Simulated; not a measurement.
Method: DFT PBE, scalar-relativistic, plane waves, PAW. Settings: cutoff 420 eV, Γ-centred meshes spaced at most about 0.3 Å⁻¹, and about 0.25 Å⁻¹ or finer for metals (2π included), Gaussian smearing. No spin polarisation in the final relaxations.

These are static total energies at zero pressure.

Compare these two cells of SiTeS, each relaxed at this level.

A.

```cif
data_structure
_symmetry_space_group_name_H-M 'P4/mmm'
_symmetry_Int_Tables_number 123
_cell_length_a 3.3728
_cell_length_b 3.3728
_cell_length_c 5.7437
_cell_angle_alpha 90.000
_cell_angle_beta 90.000
_cell_angle_gamma 90.000
_cell_volume 65.34
loop_
_atom_site_label
_atom_site_type_symbol
_atom_site_symmetry_multiplicity
_atom_site_Wyckoff_symbol
_atom_site_fract_x
_atom_site_fract_y
_atom_site_fract_z
_atom_site_occupancy
Si1 Si 1 a 0.00000 0.00000 0.00000 1
Te1 Te 1 b 0.00000 0.00000 0.50000 1
S1 S 1 c 0.50000 0.50000 0.00000 1
```

B.

```cif
data_structure
_symmetry_space_group_name_H-M 'P-6m2'
_symmetry_Int_Tables_number 187
_cell_length_a 4.7653
_cell_length_b 4.7653
_cell_length_c 3.2916
_cell_angle_alpha 90.000
_cell_angle_beta 90.000
_cell_angle_gamma 120.000
_cell_volume 64.73
loop_
_atom_site_label
_atom_site_type_symbol
_atom_site_symmetry_multiplicity
_atom_site_Wyckoff_symbol
_atom_site_fract_x
_atom_site_fract_y
_atom_site_fract_z
_atom_site_occupancy
Si1 Si 1 a 0.00000 0.00000 0.00000 1
Te1 Te 1 d 0.33333 0.66667 0.50000 1
S1 S 1 f 0.66667 0.33333 0.50000 1
```

Question: Which form is favoured at zero pressure, and by what margin per atom?

Answer: A is lower, by 0.70 eV/atom. A has space group P4/mmm (No. 123), 21.8 Å³/atom and no gap on its mesh; B has space group P-6m2 (No. 187), 21.6 Å³/atom and no gap. The shortest distance is 2.38 Å (Si–S) in A and 2.75 Å (Te–S) in B. Even the lower one lies +0.03 eV/atom against the reference forms of the elements (uncorrected), so neither is stable at this level. In A, around Si lie 4 S at 2.38 Å and 2 Te at 2.87 Å; Te has 2 Si at 2.87 Å, 4 Te at 3.37 Å and 8 S at 3.73 Å; S is surrounded by 4 Si at 2.38 Å, 4 S at 3.37 Å and 8 Te at 3.73 Å. In B, Si is surrounded by 6 S at 3.21 Å, 6 Te at 3.21 Å and 2 Si at 3.29 Å; Te is surrounded by 3 S at 2.75 Å, 6 Si at 3.21 Å and 2 Te at 3.29 Å; S has 3 Te at 2.75 Å, 6 Si at 3.21 Å and 2 S at 3.29 Å. Both come from invented guesses.

These runs have no spin–orbit coupling, which can matter for Te. Cells relaxed within their symmetry can be saddle points.

Of two of the runs behind this (PBE cell relaxation; inputs of 3 atoms), the shorter needed 2.2 min of wall time and the longer 3.4 min, on one thread of Intel Xeon at 2.5 GHz (Skylake/Cascade Lake). Launch command: `dft run input.yaml --threads 1 --pin off --max-ram 2560MiB --backend cpu --events-out ev --progress --plain --runs-dir out`. The hosts were shared with other jobs. The program was a development build.
